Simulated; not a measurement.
The calculation used an electronic-structure code, DFT PBE, scalar-relativistic, plane waves, PAW. All cells share a 420 eV cutoff and Γ-centred k meshes spaced about 0.3 Å⁻¹ or finer (0.25 for metals, 2π included). No spin polarisation.

These are static total energies at zero pressure.

Compare these two cells of RbAg4, each relaxed at this level.

A.

```xyz
5
Lattice="5.6176 0.0000 0.0000 -2.8088 4.8650 0.0000 0.0000 0.0000 6.4877" Properties=species:S:1:pos:R:3 pbc="T T T"
Rb    0.0000    0.0000    3.2438
Ag    2.8088    0.0000    0.0000
Ag   -1.4044    2.4325    0.0000
Ag    1.4044    2.4325    0.0000
Ag    0.0000    0.0000    0.0000
```

B.

```xyz
10
Lattice="5.7245 0.0000 0.0000 -2.8622 4.9575 0.0000 0.0000 0.0000 9.9990" Properties=species:S:1:pos:R:3 pbc="T T T"
Rb    0.0000    0.0000    0.0000
Rb    0.0000    0.0000    4.9995
Ag    1.4311    2.4788    7.6485
Ag   -1.4311    2.4788    7.6485
Ag    2.8622    0.0000    7.6485
Ag    1.4311    2.4788    2.3505
Ag   -1.4311    2.4788    2.3505
Ag    2.8622    0.0000    2.3505
Ag    0.0000    3.3050    0.0000
Ag    2.8622    1.6525    0.0000
```

Question: Which form is favoured at zero pressure, and by what margin per atom?

Answer: A is lower, by 11 meV/atom. A has space group P6/mmm (No. 191), 35.5 Å³/atom and no gap on its mesh; B has space group P6/mmm (No. 191), 28.4 Å³/atom and no gap. Counting all near atoms (those within 1.25 times the shortest distance at each site; a plus sign parts nearer from farther groups; a slash parts the counts of unlike sites), A has Rb 2, Ag 6/6+2 and B has Rb 12/6+12, Ag 6/6+6. The lower one is the more open, so pressure narrows the difference. Even the lower one lies +0.10 eV/atom against the reference forms of the elements (uncorrected), so neither is stable at this level. Both come from trial cells of a structure search.

The k mesh leaves some 4 meV/atom of noise in the energy of each metallic cell. With atoms moved at random, A (by 9 meV/atom) fell into a lower structure. B had no clear such test and can be a saddle point.

Wall-clock times, where recorded: PBE cell relaxation (2 runs, 5 to 10 atoms), 65 to 77 s each on one thread; PBE phonon run, 6.6 min on 3 threads. They ran on Intel Xeon Platinum 8259CL (Skylake/Cascade Lake). Launch command of the longest: `dft run input.yaml --threads 3 --pin off --max-ram 7680MiB --backend cpu --events-out ev --progress --plain --runs-dir out`. Each time covers all that its run computed. The hosts were shared, and the program was a development build.
